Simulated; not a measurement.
Theory: DFT PBE, scalar-relativistic, plane waves, PAW. Settings: cutoff 420 eV, Γ-centred meshes spaced at most about 0.3 Å⁻¹, and about 0.25 Å⁻¹ or finer for metals (2π included), Gaussian smearing. No spin polarisation in the final relaxations.

Each of these unrelaxed guesses is relaxed in cell and atoms within its symmetry. A guess keeps its type if space group and coordination stay and the shape of the cell changes little (axis ratios within about 15 %, angles within 6°); the volume may change.

1. In4SbAs3

```
In Sb As
1.0
     4.16078    0.00000    0.00000
     0.00000    4.16078    0.00000
     0.00000    0.00000   11.76847
In Sb As
4 1 3
Direct
  0.50000 0.00000 0.87500
  0.00000 0.50000 0.12500
  0.50000 0.00000 0.37500
  0.00000 0.50000 0.62500
  0.50000 0.50000 0.50000
  0.00000 0.00000 0.25000
  0.00000 0.00000 0.75000
  0.50000 0.50000 0.00000
```

2. Sc3BP2

```
Sc B P
1.0
     2.58876    1.49462    4.06595
    -2.58876    1.49462    4.06595
     0.00000   -2.98925    4.06595
Sc B P
3 1 2
Direct
  0.50000 0.00000 0.00000
  0.00000 0.50000 0.00000
  0.00000 0.00000 0.50000
  0.00000 0.00000 0.00000
  0.37533 0.37533 0.37533
  0.62467 0.62467 0.62467
```

3. Sc3Cu

```
Sc Cu
1.0
     3.79787    0.00000    0.00000
    -1.89893    3.28905    0.00000
     0.00000    0.00000    5.57056
Sc Cu
3 1
Direct
  0.66667 0.33333 0.20576
  0.66667 0.33333 0.79424
  0.33333 0.66667 0.50000
  0.00000 0.00000 0.00000
```

4. ZnSi2N

```
Zn Si N
1.0
     4.06888    0.00000    0.00000
    -2.03444    3.52375    0.00000
     0.00000    0.00000    3.80430
Zn Si N
1 2 1
Direct
  0.00000 0.00000 0.50000
  0.33333 0.66667 0.00000
  0.66667 0.33333 0.00000
  0.00000 0.00000 0.00000
```

5. In4SbAs3

```
In Sb As
1.0
     5.88423    0.00000    0.00000
     0.00000    5.88423    0.00000
     0.00000    0.00000    5.88423
In Sb As
4 1 3
Direct
  0.75000 0.75000 0.25000
  0.75000 0.25000 0.75000
  0.25000 0.75000 0.75000
  0.25000 0.25000 0.25000
  0.00000 0.00000 0.00000
  0.00000 0.50000 0.50000
  0.50000 0.00000 0.50000
  0.50000 0.50000 0.00000
```

**Question.** Which guesses survive the relaxation?

**Answer.** Guesses 1, 4 and 5 keep their type.

```
guess  kept  start group  end group  V start (Å³/atom)  V end  b/a and c/a, end over start  nearest neighbours start  nearest neighbours end
    1   yes        P-4m2      P-4m2               25.5   31.3                   1.00, 1.00          As 4, In 4, Sb 4        As 4, In 4, Sb 4
    2    no         R-3m       R-3m               15.7   18.0                   1.00, 0.56           B 6, P 16, Sc 6          B 6, P 1, Sc 4
    3    no        P-6m2      P-6m2               17.4   21.9                   1.00, 1.87              Cu 6, Sc 4/6           Cu 6, Sc 3/12
    4   yes       P6/mmm     P6/mmm               13.6   15.5                   1.00, 0.88           N 2, Si 6, Zn 2         N 2, Si 6, Zn 2
    5   yes        P-43m      P-43m               25.5   31.3                   1.00, 1.00          As 4, In 4, Sb 4        As 4, In 4, Sb 4
```

Neighbours count within 15 % of an atom's shortest distance; end groups are read at 0.02 Å (0.05 Å in metals).

No dispersion correction is applied, so the spacing and binding between layers, chains or molecules are poorly described (ZnSi2N P6/mmm). Spin–orbit coupling, which can matter for Sb, is left out. In ZnSi2N P6/mmm an odd number of electrons in the primitive cell allows no gap without spin; a larger cell or a magnetic state could open one. Cells relaxed within their symmetry can be saddle points.

In counts of neighbours, a slash parts the counts of unlike sites.

Time and hardware: 5 of the runs behind this (PBE cell relaxation; inputs of 4 to 8 atoms) needed 31 s to 5.6 min of wall time each (median 2.6 min), on one thread of Intel Xeon at 2.7 GHz. Launch command: `dft run input.yaml --threads 1 --pin off --max-ram 2560MiB --backend cpu --events-out ev --progress --plain --runs-dir out`. The hosts were shared, and the program was a development build.
